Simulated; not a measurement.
# AlP: a single-point run

Wanted: a converged single-point run for AlP, and a check of what comes out. The structure is shown as the input types it.

Computed with an electronic-structure code (density functional or hybrid calculation with the settings of its input, plane waves (as first typed), unless a step's input says otherwise).

1 further run of the same task is left out (it didn't finish).

## Step 1: Starting point

The structure is cubic, space group F-43m (No. 216). The conventional cell has a = 5.479 Å, b = 5.479 Å, c = 5.479 Å, α = 90.00°, β = 90.00°, γ = 90.00°. Al (site symmetry -43m) is surrounded by 4 P at 2.37 Å. P (site symmetry -43m) has 4 Al at 2.37 Å as nearest neighbours.

As a file:

```
CELL_PARAMETERS angstrom
0.00000 2.73926 2.73926
2.73926 0.00000 2.73926
2.73926 2.73926 0.00000
ATOMIC_POSITIONS crystal
Al 0.00000 0.00000 0.00000
P 0.25000 0.25000 0.25000
```

## Step 2: Running it

The input, input.yaml:

```yaml
crystal:
  lattice:
    - [0.0, 2.7392572077, 2.7392572077]
    - [2.7392572077, 0.0, 2.7392572077]
    - [2.7392572077, 2.7392572077, 0.0]
  atoms:
    - { symbol: Al, position: [0.0, 0.0, 0.0] }
    - { symbol: P, position: [0.25, 0.25, 0.25] }
kpoints:
  mp_grid: { grid: [6, 6, 6] }
hamiltonian:
  xc: r2scan
scf:
  occupations: { method: cold, width: 1.5 }
  n_extra_bands: 4
output:
  forces: true
  stress: true
  eigenvalues: true
```

Run with:

```sh
$ dft run input.yaml --threads 4 --pin off --max-ram 3686MiB --backend cpu --events-out ev --progress --plain --runs-dir out
```

**Question.** How will this run end, and is anything wrong with its input?

This run ends as converged, with warnings (rising crossing taken). Its log warns: «the Fermi level jumped to and fro: from 6.512450 eV (stationary_minimum) to 5.013957 eV (rising_crossing) at iteration 3 ...»

In the input, scf.occupations.method is cold; scf.occupations.width is 1.5. The width is far wider than usual, so occupations near the Fermi level are blurred and the entropy term grows.

The test: delete scf.occupations.width (the default then holds) and set scf.occupations.method to fixed.

Cost: of two timed runs behind this (inputs of 2 atoms), the shorter needed 4.6 s of wall time and the longer 6.3 s, on 4 threads (processor not recorded). For example: r2SCAN single point, 4.6 s. The program was a development build.
